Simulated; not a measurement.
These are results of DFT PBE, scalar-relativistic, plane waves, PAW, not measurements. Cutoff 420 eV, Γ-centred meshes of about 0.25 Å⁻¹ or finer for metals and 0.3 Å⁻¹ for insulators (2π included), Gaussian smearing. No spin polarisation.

Relaxed structures of In5TeMo2, with energies over the first row. Coordination counts In or Mo atoms around Te (for each partner element, those within 1.25 times its shortest distance or 1.15 times the sum of covalent radii, where it is the nearest in units of that sum or under 1.3; a plus sign parts groups by distance over the sum of covalent radii; the shortest distance is added where it exceeds 1.18 times the sum of covalent radii).

```
#  form                            sites  V (Å³/atom)  coordination  ΔE (meV/atom)
1  Pnnm          In 2d, 8h; Te 2c; Mo 4g         25.1        Te 2+8              0
2  Cmmm  In 4f, 8n, 8o; Te 4e; Mo 4j, 4g         25.1      Te 2+8+2             11
```

A further structure, relaxed alike:

```
CELL_PARAMETERS angstrom
3.26843 0.00000 0.00000
0.00000 3.26843 0.00000
0.00000 0.00000 18.19417
ATOMIC_POSITIONS crystal
In 0.50000 0.50000 0.90141
In 0.00000 0.00000 0.17665
In 0.50000 0.50000 0.31577
In 0.00000 0.00000 0.76778
In 0.50000 0.50000 0.62353
Te 0.00000 0.00000 0.47481
Mo 0.00000 0.00000 0.00297
Mo 0.50000 0.50000 0.07409
```

Question: Place it among the others.

Answer: It is the highest, 40 meV/atom above row 1, with space group P4mm (No. 99) and 24.3 Å³/atom. Counting In or Mo atoms around Te, this cell has Te 8 from 3.6 Å and row 1 has Te 2+8. In on its first site is surrounded by 4 Mo at 2.96 Å, 1 Mo at 3.14 Å and 8 In at 3.27–3.35 Å; around In on its second site lie 4 Mo at 2.97 Å, 1 Mo at 3.16 Å and 8 In at 3.27–3.43 Å; Te is surrounded by 4 Te at 3.27 Å and 8 In at 3.56–3.70 Å; Mo on its first site has 4 Mo at 2.65 Å, 4 In at 2.96 Å, 1 In at 3.16 Å and 4 Mo at 3.27 Å; 4 more sites not described.

Even the lowest cell shown lies +0.08 eV/atom against the elements' standard structures at this level. The k mesh leaves some 4 meV/atom of noise in the energy of each metallic cell. These runs have no spin–orbit coupling, which can matter for Te. Trial moments fell under 0.15 μB along the way in P4mm; another start might hold them. Cells relaxed within their symmetry can be saddle points. Some candidate types were left out of the draw beforehand, so a known form may be missing.

Wall times, where recorded: PBE single point (8 atoms), 52 s; PBE cell relaxation (3 runs, 8 to 16 atoms), 10 to 16 min each. They ran on one thread of Arm Neoverse V1. Launch command: `dft run input.yaml --threads 1 --pin off --max-ram 2560MiB --backend cpu --events-out ev --progress --plain --runs-dir out`. This isn't a like-for-like benchmark. The hosts were shared, and the program was a development build.
